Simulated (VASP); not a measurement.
Crystal: MgTi3O4.

```xyz
8
Lattice="4.3739 0.0000 0.0000 0.0000 4.3739 0.0000 0.0000 0.0000 4.3739" Properties=species:S:1:pos:R:3 pbc="T T T"
Mg    0.0000    0.0000    0.0000
Ti    0.0000    2.1869    2.1869
Ti    2.1869    0.0000    2.1869
Ti    2.1869    2.1869    0.0000
O     2.1869    0.0000    0.0000
O     0.0000    2.1869    0.0000
O     0.0000    0.0000    2.1869
O     2.1869    2.1869    2.1869
```

The cell was built by a generator and needn't be a form met in nature.

* Program: VASP 6.6.1
* Task: relaxation of cell and atoms
* Functional: PBE
* Potentials or basis: VASP PAW PBE potentials, release 64 (Mg, Ti_sv, O)
* Cutoff: 520 eV
* k mesh: 3 × 3 × 3
* Occupations: gaussian, width 0.15 eV
* Spin: no spin polarisation

At the start: pressure -8.8 GPa; volume 10.46 Å³/atom.

Where does the relaxation end?

Over 3 steps the energy falls by 15.0 meV/atom and the volume is 9.93 Å³/atom (-5.1 %); space group Pm-3m (No. 221, to 0.05 Å).

Step by step:
```tsv
step	energy change (eV)	largest force (eV/Å)	pressure (GPa)	volume (Å³)
1	0.0000	0.0000	-8.80	83.67
2	-0.0725	0.0000	6.25	76.91
3	-0.1200	0.0000	-0.02	79.44
```

Final structure:
```cif
data_structure
_symmetry_space_group_name_H-M 'P 1'
_symmetry_Int_Tables_number 1
_cell_length_a 4.2988
_cell_length_b 4.2988
_cell_length_c 4.2988
_cell_angle_alpha 90.000
_cell_angle_beta 90.000
_cell_angle_gamma 90.000
_cell_volume 79.44
loop_
_atom_site_label
_atom_site_type_symbol
_atom_site_fract_x
_atom_site_fract_y
_atom_site_fract_z
_atom_site_occupancy
Mg1 Mg 0.00000 0.00000 0.00000 1
Ti1 Ti 0.00000 0.50000 0.50000 1
Ti2 Ti 0.50000 0.00000 0.50000 1
Ti3 Ti 0.50000 0.50000 0.00000 1
O1 O 0.50000 0.00000 0.00000 1
O2 O 0.00000 0.50000 0.00000 1
O3 O 0.00000 0.00000 0.50000 1
O4 O 0.50000 0.50000 0.50000 1
```

Caveat: the k mesh is coarse (spacing up to 0.48 Å⁻¹), so the values aren't converged; the relaxation stopped at a loose force limit of 0.08 eV/Å, so its end isn't a converged minimum.

Cost: the PBE cell relaxation behind this (8 atoms in its input) took 27 s (wall time) on one MPI rank of Intel Xeon Platinum 8488C (Sapphire Rapids). Launch command: `mpirun -np 1 vasp_std > vasp.out`. The host was shared with other jobs, which can slow a run.
